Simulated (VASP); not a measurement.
# InP: band gap with a hybrid functional, by functional

InP, F-43m (no. 216), 2 atoms in the cell.

| Functional | Gap, path and mesh (eV) | Direct gap, path and mesh (eV) | Gap on the mesh (eV) | Direct gap at Γ (eV) |
|---|---|---|---|---|
| hybrid, GGA = CA LTHOMAS = True HFSCREEN = 1.0 ALDAC = 1.0 AGGAC = 1.0 | 1.86 | 1.86 | 1.86 | 1.86 |
| hybrid, GGA = CA LTHOMAS = True HFSCREEN = 1.4 ALDAC = 1.0 AGGAC = 1.0 | 1.31 | 1.31 | 1.31 | 1.31 |
| hybrid, GGA = CA LTHOMAS = True HFSCREEN = 1.8 ALDAC = 1.0 AGGAC = 1.0 | 1.01 | 1.01 | 1.01 | 1.01 |
| hybrid, GGA = CA LTHOMAS = True HFSCREEN = 2.2 ALDAC = 1.0 AGGAC = 1.0 | 0.83 | 0.83 | 0.83 | 0.83 |
| hybrid, GGA = CA LTHOMAS = True HFSCREEN = 3.0 ALDAC = 1.0 AGGAC = 1.0 | 0.66 | 0.66 | 0.66 | 0.66 |

Limits: Spin-orbit coupling is left out, and with elements this heavy it changes the gap.

## Input of the first row

INCAR.step1:
```
PREC = Accurate
ENCUT = 450
EDIFF = 1E-5
ISMEAR = 0
SIGMA = 0.02
LREAL = False
LASPH = True
GGA_COMPAT = False
ALGO = Normal
NELM = 150
ISIF = 2
LWAVE = True
LCHARG = False
GGA = PE
NBANDS = 16
KPAR = 4
```

INCAR.step2:
```
PREC = Accurate
ENCUT = 450
EDIFF = 1E-6
ISMEAR = 0
SIGMA = 0.02
LREAL = False
LASPH = True
GGA_COMPAT = False
ALGO = Normal
NELM = 150
ISIF = 2
LWAVE = False
LCHARG = False
ISTART = 1
GGA = CA
LHFCALC = True
LTHOMAS = True
HFSCREEN = 1.0
ALDAC = 1.0
AGGAC = 1.0
NBANDS = 16
PRECFOCK = Fast
KPAR = 4
```

KPOINTS:
```
k-points
0
Gamma
  6 6 6
```

KPOINTS_OPT:
```
path GXWKGLUWLK,UX
4
line-mode
reciprocal
 0.0000000000  0.0000000000  0.0000000000  G
 0.5000000000  0.0000000000  0.5000000000  X

 0.5000000000  0.0000000000  0.5000000000  X
 0.5000000000  0.2500000000  0.7500000000  W

 0.5000000000  0.2500000000  0.7500000000  W
 0.3750000000  0.3750000000  0.7500000000  K

 0.3750000000  0.3750000000  0.7500000000  K
 0.0000000000  0.0000000000  0.0000000000  G

 0.0000000000  0.0000000000  0.0000000000  G
 0.5000000000  0.5000000000  0.5000000000  L

 0.5000000000  0.5000000000  0.5000000000  L
 0.6250000000  0.2500000000  0.6250000000  U

 0.6250000000  0.2500000000  0.6250000000  U
 0.5000000000  0.2500000000  0.7500000000  W

 0.5000000000  0.2500000000  0.7500000000  W
 0.5000000000  0.5000000000  0.5000000000  L

 0.5000000000  0.5000000000  0.5000000000  L
 0.3750000000  0.3750000000  0.7500000000  K

 0.6250000000  0.2500000000  0.6250000000  U
 0.5000000000  0.0000000000  0.5000000000  X
```

POSCAR:
```
InP
1.0
    0.0000000000      2.9305000000      2.9305000000
    2.9305000000      0.0000000000      2.9305000000
    2.9305000000      2.9305000000      0.0000000000
In P
1 1
Direct
    0.0000000000      0.0000000000      0.0000000000
    0.7500000000      0.7500000000      0.7500000000
```

Commands (each step's output is kept before the next begins):
```
cat potpaw_PBE.64/In_d/POTCAR potpaw_PBE.64/P/POTCAR > POTCAR
cp INCAR.step1 INCAR
mpirun -np 4 vasp_std > vasp.out
cp INCAR.step2 INCAR
mpirun -np 4 vasp_std > vasp.out
```

Changes of the last row against the first:
```
(step 2)
- HFSCREEN = 1.0
+ HFSCREEN = 3.0
```

VASP 6.6.1 took 445 s on 4 cores (Intel Xeon Platinum 8488C (Sapphire Rapids)), a shared host.
